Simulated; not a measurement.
Structure: TiGe₂As₄ (MoSi2N4-type monolayer), at its r2SCAN minimum. The sheet's in-plane cell has a = 3.766 Å, b = 3.766 Å (γ = 120.0°), and its outermost atoms lie 9.81 Å apart along the normal. Around Ti lie 6 As at 2.59 Å; around As lie 1 Ge at 2.39 Å and 3 Ti at 2.59 Å; around Ge lie 4 As at 2.39–2.44 Å; around As lie 3 Ge at 2.44 Å.

```
CELL_PARAMETERS angstrom
3.76563 0.00000 0.00000
-1.88281 3.26113 0.00000
0.00000 0.00000 43.74451
ATOMIC_POSITIONS crystal
Ti 0.00000 0.00000 0.29718
As 0.33333 0.66667 0.32925
As 0.66667 0.33333 0.26511
Ge 0.33333 0.66667 0.38397
Ge 0.66667 0.33333 0.21039
As 0.66667 0.33333 0.40931
As 0.33333 0.66667 0.18505
```
Two periodic directions, a and b.

The questions ask for values computed with a PAW code on this geometry. (Calculated; non-magnetic; the phase may be known or hypothetical.)

(1) What gap does PBE give, and where are the band edges?

(2) What does PBE+SOC give for the gap (12×12×1 mesh)?

(3) Estimate the gap with r2SCAN on 12×12×1.

Answers

(1) With PBE the bands overlap by 0.75 eV (counted from 1, band 50 peaks at Γ and band 51 bottoms out at M): no gap.

(2) PBE+SOC gives no gap: the lowest nominally empty band dips 0.75 eV below the top of the last filled one (its bottom at M, the top at Γ), so the cell is a metal or semimetal at this level.

(3) With r2SCAN the bands overlap by 0.71 eV (counted from 1, band 50 peaks at Γ and band 51 bottoms out at M): no gap.

Only the levels marked +SOC include spin-orbit coupling.

Time and hardware: 5 timed runs behind this (inputs of 7 atoms) needed 13 to 82 s of wall time each (median 72 s), on 4 threads of Intel Xeon Platinum 8259CL (Skylake/Cascade Lake). For example: PBE band structure, 13 s; r2SCAN single point, 22 s; PBE relaxation, 72 s; r2SCAN relaxation, 79 s. Each time covers all that its run computed. The hosts were shared, so the times are rough. The program was a development build.
